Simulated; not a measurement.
Sb (buckled honeycomb monolayer) at its r2SCAN geometry, run at 2 levels of theory. Note: simulated data, non-magnetic, for a generated structure that need not be the stable one.

The PBE0 input:
```yaml
crystal:
  lattice:
    - [4.1051830053, 0.0, 0.0]
    - [-2.0525915027, 3.5551927698, 0.0]
    - [0.0, 0.0, 26.8552477996]
  atoms:
    - { symbol: Sb, position: [0.3333333333, 0.6666666667, 0.3149797942] }
    - { symbol: Sb, position: [0.6666666667, 0.3333333333, 0.3749272228] }
  periodic: [true, true, false]
kpoints:
  mp_grid: { grid: [6, 6, 1] }
  band_path:
    path:
      - [0.0, 0.0, 0.0]
      - [0.5, 0.0, 0.0]
      - [0.3333333333, 0.3333333333, 0.0]
      - [0.0, 0.307292, 0.0]
    npoints: 1
hamiltonian:
  xc: pbe0
scf:
  occupations: { method: fixed }
  n_extra_bands: 4
output:
  forces: true
  stress: true
  eigenvalues: true
  write_density: true
  write_potential: true
  elf: true
  volumetric_format: npy
```

Main results, then, where recorded, the levels near the gap in eV from the Fermi energy (columns number the bands from 0), one row a point of the path (Γ, M, K, Γ–M (0.61)):
```
Crystal: 2 atoms, lattice volume = 391.945 Å³
Symmetry: 12 space group operations
Space group: P-3m1 (ITA 164)
```
```
Basis set: ecut = 420 eV, 7601 PW (Γ)
k-points: 7 of 36
SCF 1 stopped early in 3 iterations: F = -12968.799668 eV  dr2 = 4.47e-5
Exchange kernel: α = 0.2500, full range, Wigner–Seitz truncation, v(0) = 20057.4635 eV·Å³, q-mesh 6×6×1
SCF 2 stopped early in 6 iterations: F = -12975.719223 eV  dr2 = 2.28e-6
hybrid outer 1: dexx = +9.874e-3 eV, tail = 6.24e-5 eV
SCF 3 converged in 6 iterations: F = -12975.719068 eV  dr2 = 1.64e-10
hybrid outer 2: dexx = +1.993e-6 eV, tail = 2.02e-8 eV, Δε = 2.33e-3 eV, ΔF = 8.82e-3 eV/Å
SCF 4 converged in 2 iterations: F = -12975.719068 eV  dr2 = 1.71e-10
hybrid outer 3: dexx = +5.467e-10 eV, tail = 3.68e-10 eV, Δε = 3.44e-5 eV, ΔF = 2.91e-4 eV/Å
Free energy (F): -12975.719068 eV
Fermi energy:    -5.588706 eV
--- Forces (eV/Å), atoms counted from 1 ---
  atom   1  Sb      0.00000      0.00000      0.13653
  atom   2  Sb      0.00000      0.00000    -0.13653
--- 2D stress c σ (N/m, compression-positive) ---
       -0.321092       0.000000       0.000000
        0.000000      -0.321092       0.000000
        0.000000       0.000000       0.000000
  P = ½ c Tr σ = -0.3211 N/m
```
```tsv
band_12	band_13	band_14	band_15	band_16	band_17
-0.602	0.000	0.000	2.890	4.148	4.148
-3.262	-1.768	-1.574	2.840	3.800	5.077
-3.986	-1.977	-1.977	2.757	5.113	5.113
-3.314	-1.344	-0.728	2.463	4.623	5.083
```

With PBE0 the valence top lies at Γ and the conduction bottom at Γ–M (0.61 of the way from Γ), 2.46 eV higher; the smallest vertical gap, at Γ, is 2.89 eV.

Question: Another run on the same cell gave
```
Basis set: ecut = 500 eV, 10003 PW (Γ)
k-points: 7 of 36
SCF 1 stopped early in 4 iterations: F = -12998.085280 eV  dr2 = 1.52e-5
SCF 2 stopped early in 6 iterations: F = -12997.943042 eV  dr2 = 8.40e-7
hybrid outer 1: dexx = +4.392e-3 eV, tail = 2.68e-5 eV
SCF 3 converged in 5 iterations: F = -12997.942871 eV  dr2 = 1.24e-10
hybrid outer 2: dexx = +8.518e-7 eV, tail = 8.75e-9 eV, Δε = 1.20e-3 eV, ΔF = 2.15e-3 eV/Å
Free energy (F): -12997.942871 eV
Fermi energy:    -5.739099 eV
--- Forces (eV/Å), atoms counted from 1 ---
  atom   1  Sb      0.00000      0.00000      0.28104
  atom   2  Sb      0.00000      0.00000    -0.28104
--- 2D stress c σ (N/m, compression-positive) ---
       -0.567324       0.000000       0.000000
        0.000000      -0.567324       0.000000
        0.000000       0.000000       0.000000
  P = ½ c Tr σ = -0.5673 N/m
```
```tsv
band_12	band_13	band_14	band_15	band_16	band_17
-0.610	0.000	0.000	3.102	4.239	4.239
-3.335	-1.829	-1.606	2.999	3.959	5.219
-4.072	-2.031	-2.031	2.884	5.314	5.314
-3.394	-1.390	-0.749	2.608	4.830	5.218
```
Which level of theory gave it?

Answer: It is r2SCAN0, judged by the exchange loop and the size of the gap (a near hybrid could fit too), on 6×6×1; the blocks that differ from the first input, but for the band path:
```yaml
hamiltonian:
  xc: r2scan0
```
The r2SCAN0 gap is indirect, 2.61 eV (Γ to Γ–M (0.61 of the way from Γ)), below the direct gap of 3.10 eV at Γ. With the atoms held, the mean in-plane stress is -0.6 N/m (compression positive). (The program warns that its thresholds are loose for a hybrid's stress.)

Totals of different functionals can't be compared.

No spin-orbit coupling is included; it can move band edges with weight on the heavy atoms by tenths of an eV.

The meshes of the hybrids are coarse, so their gaps aren't converged to the digits shown.

Wall times with 2 atoms in the input: PBE band structure, 6.5 s on 2 threads; PBE relaxation, 10 s on one NVIDIA H100 GPU, with 2 threads; r2SCAN relaxation, 12 s on one NVIDIA H100 GPU, with 2 threads; PBE0 single point, 34 s on one NVIDIA H100 GPU, with 2 threads; r2SCAN0 single point, 36 s on one NVIDIA H100 GPU, with 2 threads. They ran on 2 threads of AMD EPYC 7R13 (Zen 3), plus one NVIDIA H100 GPU for 4 of the runs. The times give a sense of scale, and aren't a controlled comparison. The hosts were shared, so the times are rough. The program was a development build.
